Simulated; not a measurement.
A generator proposed this cell of MoW.

```cif
data_structure
_symmetry_space_group_name_H-M 'P 1'
_symmetry_Int_Tables_number 1
_cell_length_a 4.5704
_cell_length_b 4.5704
_cell_length_c 4.5704
_cell_angle_alpha 60.000
_cell_angle_beta 60.000
_cell_angle_gamma 60.000
_cell_volume 67.51
loop_
_atom_site_label
_atom_site_type_symbol
_atom_site_fract_x
_atom_site_fract_y
_atom_site_fract_z
_atom_site_occupancy
Mo1 Mo 0.25000 0.25000 0.25000 1
Mo2 Mo 0.00000 0.00000 0.00000 1
W1 W 0.75000 0.75000 0.75000 1
W2 W 0.50000 0.50000 0.50000 1
```

These are results of DFT PBE, scalar-relativistic, plane waves, PAW, not measurements. Settings: cutoff 420 eV, Γ-centred mesh 6×6×6 on the computed 4-atom cell, Gaussian smearing of 0.10 eV; no spin polarisation.

The zero of energy is the elements' standard structures at the same level; no fitted shifts are applied.

Problem. What does a single point on this coarse mesh give?

Solution. The pressure is -13.6 GPa (it wants to contract), the largest force is 0.00 eV/Å (symmetry fixes the atoms), and the energy is +0.04 eV/atom against the elements. The shortest distance is 2.80 Å.

Problem. Is it a good guess?

Solution. A good one: relaxing gains under 0.1 eV/atom (the start's value is from the coarse mesh, so the gain is rough) in 9 ionic steps and ends at 0.00 eV/atom on the finer mesh. The symmetry stays Fd-3m (No. 227). The end has the NaTl (B32) type. The volume per atom shrinks by 5.4 %, from 16.9 to 16.0 Å³. The shortest distance goes from 2.80 Å (Mo–W, Mo–Mo and W–W) to 2.75 Å (Mo–W, Mo–Mo and W–W). Conventional cell: a = 6.345 Å. Mo is surrounded by 4 Mo at 2.75 Å, 4 W at 2.75 Å and 6 W at 3.17 Å; around W lie 4 Mo at 2.75 Å, 4 W at 2.75 Å and 6 Mo at 3.17 Å.

The last run used a 12×12×12 mesh for its 4-atom cell and Gaussian smearing of 0.10 eV. The k mesh leaves some 4 meV/atom of noise in the energy of each metallic cell. These runs have no spin–orbit coupling, which can matter for W. The relaxation can't lower the symmetry of the start, and the grade says only how near the guess is to its own end. Symmetry constrained the relaxation, so the result can be a saddle point.

Wall-clock times with 4 atoms in the input, where recorded: PBE single point (2 runs), 8.2 to 24 s each; PBE cell relaxation (2 runs), 47 to 96 s each. They ran on one thread of Intel Xeon at 2.5 GHz (Skylake/Cascade Lake). Launch command: `dft run input.yaml --threads 1 --pin off --max-ram 2560MiB --backend cpu --events-out ev --progress --plain --runs-dir out`. The times give a sense of scale, and aren't a controlled comparison. The hosts were shared, so the times are rough. The program was a development build.
